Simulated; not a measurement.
# NbCl₄, a known structure type with other elements, at an estimated volume

```
Cl Nb
1.0
     0.00000    6.67740    0.00000
     5.86330   -3.33870    0.00000
    -0.54112    3.33870   -6.00929
Cl Nb
8 2
Direct
  0.18710 0.21050 0.83630
  0.81290 0.78950 0.16370
  0.28710 0.75970 0.18550
  0.71290 0.24030 0.81450
  0.27920 0.74430 0.69830
  0.23320 0.25570 0.30170
  0.72080 0.25570 0.30170
  0.76680 0.74430 0.69830
  0.27974 0.00000 0.00000
  0.72026 0.00000 0.00000
```

Level: r2SCAN, no spin polarisation; 500 eV; 5×5×5 Γ-centred mesh; gaussian occupations (width 0.0145 eV); the program, fixed geometry.

Stress: The pressure is 5.5 GPa (compression positive), so with the atoms held at these fractions the cell would first expand; the forces are large, so a full relaxation may end otherwise. The principal stresses 4.3, 5.0, 7.2 GPa differ, so its shape would change too.
Charges: Bader charges in e: Nb +2.11, Cl -0.59 to -0.50. In the mean Nb gives up most and Cl takes most.
Band edges: Within 0.7 eV of the edges, the states project mainly on Nb d (78 %) and Cl p (18 %) below the gap and on Nb d (66 %) and Cl p (31 %) above it.
Electronic structure: The gap is 1.28 eV, indirect (the least direct gap found is 1.33 eV).

Origin: a known structure type with other elements, at an estimated volume, so it need not be a known compound.

It took 100 s on 1 thread of AMD EPYC 9R45 (Zen 5), with other jobs on the host, peak memory 1.4 GiB, starting from a saved density. The time holds forces, stress, Bader, DOS, bands, ELF.
